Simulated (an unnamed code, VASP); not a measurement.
**HfSi2 in VASP and in the unnamed code**

```xyz
6
Lattice="-2.1005 3.2973 3.5701 2.1005 -3.2973 3.5701 2.1005 3.2973 -3.5701" Properties=species:S:1:pos:R:3 pbc="T T T"
Hf    2.1005    1.6487    0.3356
Hf    0.0000    1.6487    3.2345
Si    2.1005    2.9017   -2.4062
Si    0.0000    3.6930    1.1639
Si    2.1005   -0.3957    2.4062
Si    0.0000    0.3957    5.9763
```

Alike in both runs: task relaxation of cell and atoms; functional PBE; k mesh 6 × 6 × 6; occupations gaussian, width 0.1 eV; no spin polarisation.

```csv
,VASP,unnamed code
version,VASP 6.6.1,unnamed code
potentials or method,"VASP PAW PBE potentials, release 64 (Hf_pv, Si)","scalar-relativistic, plane waves, PAW"
plane-wave cutoff (eV),600,420
valence electrons in the cell,36,68
```

```tsv
	VASP	unnamed code	unnamed code less VASP
gap on the k mesh at the Fermi level, each at its own relaxed structure (eV)	none	none	-
relaxed volume (Å³/atom)	16.21	16.24	+0.030
relaxed cell length with the largest relative difference (Å)	5.424	5.430	+0.0058
energy change over the relaxation (meV/atom)	-139	-139	-0.5
```

A gap of «none» marks a metal or a gap that the smearing closes. The two sets of potentials don't hold the same shells in valence.

Spin-orbit coupling is left out, which matters for the levels of Hf.
